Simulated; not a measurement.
# WO2 at a changed volume: Coordination and ¹⁷O quadrupole coupling

Cell: a refined structure from the COD, relaxed with PBE at fixed cell and then changed (volume scaled by 1.04, ions relaxed).

Space group P2_1/c (No. 14); a = 5.6367, b = 4.9631, c = 5.7389 Å, β = 120.44°.

| site | Wyckoff | site symmetry | x | y | z |
| --- | --- | --- | --- | --- | --- |
| W | 4e | 1 | 0.7708 | 0.0061 | 0.7844 |
| O5 | 4e | 1 | 0.8883 | 0.7792 | 0.1210 |
| O9 | 4e | 1 | 0.6088 | 0.3006 | 0.9078 |

One atom of each set is listed.

The numbers come from a DFT calculation (PBE, plane waves and PAW, scalar-relativistic, collinear spin, 420 eV cutoff, Γ-centred 8×8×8 k-points, Fermi–Dirac smearing 0.05 eV). Start moments as typed (μB): 2 on each W, none on the rest.

Q(¹⁷O) = -25.58 mb.

Question: Order the O environments from the weakest to the strongest quadrupole coupling.
A. O9: 3 W at 2.03–2.11 Å
B. O5: 3 W at 1.99–2.03 Å; also 1 W at 3.24 Å

Answer: A (2.00 MHz, η = 0.73), B (2.29 MHz, η = 0.61).

At O9 V_zz stands upright on the plane through its three neighbours (within 1°).

With no gap above 0.1 eV, as in a metal, the gradients converge slowly in k; expect changes of a tenth or more on a denser mesh. Without spin–orbit coupling the gradients at and beside W can be off by some per cent, at some sites by more. The start moments die out, and the run ends without spin.

Time and hardware: the run behind this (12 atoms in its input) took 2.2 min of wall time on 4 threads of Arm Neoverse V2, with a peak memory of 2.7 GiB. Command: `dft run input.yaml --threads 4 --pin off --max-ram 8192MiB --backend cpu --events-out ev --progress --plain --runs-dir out`. The host was shared with other jobs. The program was a development build.
